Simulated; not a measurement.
**GdSe (antiNiAs structure)**

Method: PBE+U (U_eff = 6 eV on Gd 4f), scalar-relativistic; collinear spin; PAW, 420 eV, 8×8×4 k-mesh, Gaussian smearing of 0.05 eV. The datasets are the program's generated set soft_2.

```yaml
crystal:
  lattice:
    - [3.98844, 0.00000, 0.00000]
    - [-1.99422, 3.45409, 0.00000]
    - [0.00000, 0.00000, 7.32851]
  atoms:
    - { symbol: Gd, position: [0.33333, 0.66667, 0.25000] }
    - { symbol: Gd, position: [0.66667, 0.33333, 0.75000] }
    - { symbol: Se, position: [0.00000, 0.00000, 0.00000] }
    - { symbol: Se, position: [0.00000, 0.00000, 0.50000] }
```

This is a trial structure; measured cells of the compound in the Crystallography Open Database are in space group Fm-3m (rock salt).

Magnetic state: antiferromagnetic, site spin moments Gd -7.24, 7.24 μB.

The geometry was relaxed with PBE+U to a residual pressure of -0.1 GPa and stays fixed; the gap of the first row includes a band path, the others are on their meshes. A negative pressure means that the level wants a smaller cell.

```csv
level,k-mesh,gap (eV),P (GPa),largest spin moment (μB),f electrons (Löwdin)
PBE+U (U_eff = 6 eV on Gd 4f),8×8×4,metal,-0.1,7.24,7.03
PBE+U (U_eff = 2 eV on Gd 4f),8×8×4,metal,-0.4,7.16,7.09
PBE+U (U_eff = 1 eV on Gd 4f),8×8×4,metal,-0.2,7.09,7.14
```

**Question.** And under PBE+U (U_eff = 5 eV on Gd 4f) (8×8×4): gap, the largest spin moment, pressure?

**Answer.** Gap zero (metallic), pressure -0.2 GPa, largest spin moment 7.24 μB.

**Why the levels differ.**

From U = 1 to 6 eV on Gd the pressure goes from -0.2 to -0.1 GPa, the crystal stays metallic, and the largest spin moment goes from 7.09 to 7.24 μB.

No row holds spin–orbit coupling, which matters for elements this heavy.

The run wasn't fully tested for a lower electronic state.

Pressures are a third of the stress tensor's trace.

Run times: 4 of the runs behind this (inputs of 4 atoms) took 17 s to 2 min of wall time each, on 2 threads of Arm Neoverse V2. Launch command: `dft run input.yaml --threads 2 --pin off --max-ram 2662MiB --backend cpu --events-out ev --progress --plain --runs-dir out`. The hosts were shared with other jobs. The program was a development build.
